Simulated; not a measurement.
Theory: DFT PBE, scalar-relativistic, plane waves, PAW. All cells share a 420 eV cutoff and Γ-centred k meshes spaced at most about 0.3 Å⁻¹ (about 0.25 or finer for metals, 2π included). No spin polarisation.

Each guess is relaxed in cell and atoms at zero pressure, on a coarse mesh first where it starts far from rest and then on a converged one. The steps can't lower the symmetry of the start, but it can rise. Energies are static (0 K, no zero-point motion).

Two unrelaxed guesses for Mg₂Ge₃N:

A.

```yaml
crystal:
  lattice:
    - [5.40548, 0.00000, 0.00000]
    - [-2.70274, 4.68128, 0.00000]
    - [0.00000, 0.00000, 4.05943]
  atoms:
    - { symbol: Mg, position: [0.33333, 0.66667, 0.00000] }
    - { symbol: Mg, position: [0.66667, 0.33333, 0.00000] }
    - { symbol: Ge, position: [0.50000, 0.00000, 0.50000] }
    - { symbol: Ge, position: [0.00000, 0.50000, 0.50000] }
    - { symbol: Ge, position: [0.50000, 0.50000, 0.50000] }
    - { symbol: N, position: [0.00000, 0.00000, 0.00000] }
```

B.

```yaml
crystal:
  lattice:
    - [5.33259, 0.00000, 0.00000]
    - [-2.66630, 4.61816, 0.00000]
    - [0.00000, 0.00000, 4.37493]
  atoms:
    - { symbol: Mg, position: [0.66667, 0.33333, 0.29300] }
    - { symbol: Mg, position: [0.33333, 0.66667, 0.70700] }
    - { symbol: Ge, position: [0.50000, 0.00000, 0.00000] }
    - { symbol: Ge, position: [0.00000, 0.50000, 0.00000] }
    - { symbol: Ge, position: [0.50000, 0.50000, 0.00000] }
    - { symbol: N, position: [0.00000, 0.00000, 0.50000] }
```

Task: Which guess leads to the lower structure, and by how much?

Result: Both fall into one structure. A: P6/mmm at 17.1 Å³/atom → P6/mmm at 19.5 Å³/atom; B: P-3m1 at 18.0 Å³/atom → P6/mmm at 19.5 Å³/atom. Conventional cell: a = 5.058 Å, c = 5.290 Å. Mg is surrounded by 3 Mg at 2.92 Å, 3 N at 2.92 Å and 6 Ge at 3.02 Å; Ge has 4 Ge at 2.53 Å and 4 Mg at 3.02 Å; around N lie 6 Mg at 2.92 Å.

```
Mg Ge N
1.0
     5.05835    0.00000    0.00000
    -2.52917    4.38066    0.00000
     0.00000    0.00000    5.29009
Mg Ge N
2 3 1
Direct
  0.66667 0.33333 0.50000
  0.33333 0.66667 0.50000
  0.50000 0.00000 0.00000
  0.00000 0.50000 0.00000
  0.50000 0.50000 0.00000
  0.00000 0.00000 0.50000
```

Ends held by symmetry can be saddle points. This end isn't the lowest form computed: that has space group P-3m1 (No. 164) and lies 0.60 eV/atom below it. Even the lowest of the cells shown lies +0.87 eV/atom against the elements. Some structure types and database cells were kept out of the candidates from the start, so a known form may be missing.
